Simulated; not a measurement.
This trial cell of Zr₃H was written down by chemical analogy (P3m1, No. 156). Its size is a guess.

```xyz
4
Lattice="3.2500 0.0000 0.0000 -1.6250 2.8146 0.0000 0.0000 0.0000 7.8500" Properties=species:S:1:pos:R:3 pbc="T T T"
Zr    0.0000    0.0000    0.0000
Zr    0.0000    1.8764    2.6164
Zr    1.6250    0.9382    5.2336
H     0.0000    0.0000    1.9625
```

All numbers below come from DFT PBE, scalar-relativistic, plane waves, PAW. Cutoff 420 eV, Gaussian smearing, Γ-centred meshes. Cell and atoms relax first on a coarse mesh, the cell is then made exact in the group found at 0.06 to 0.08 Å, and last on a converged mesh; the steps can't lower the symmetry of their start. No spin polarisation.

A guess keeps its type if space group and coordination stay and the shape of the cell changes little (axis ratios within about 15 %, angles within 6°); the volume may change.

**Question.** Does it keep its structure type, or change into something else?

**Answer.** It keeps its type. The symmetry stays P3m1 (No. 156). The volume per atom grows by 2.7 %, from 18.0 to 18.4 Å³. The shortest distance goes from 1.96 Å (Zr–H) to 2.04 Å (Zr–H). The ratio c/a of the conventional cell changes by a factor of 1.02. Counting neighbours within 15 % of an atom's shortest distance, the start has H 4, Zr 1/3/12 and the end H 4, Zr 1/3/12.

The last run used a 12×12×6 mesh (in the run's order of axes) for its 4-atom cell and Gaussian smearing of 0.10 eV. Symmetry constrained the relaxation, so the result can be a saddle point.

In counts of neighbours, a slash parts the counts of unlike sites.

Wall time of the runs with 4 atoms in the input, where recorded: PBE single point, 4.9 s; PBE cell relaxation (2 runs), 9.2 to 37 s each. They ran on one thread of Intel Xeon 6975P-C (Granite Rapids). Launch command: `dft run input.yaml --threads 1 --pin off --max-ram 2560MiB --backend cpu --events-out ev --progress --plain --runs-dir out`. The times give a sense of scale, and aren't a controlled comparison. The hosts were shared with other jobs. The program was a development build.
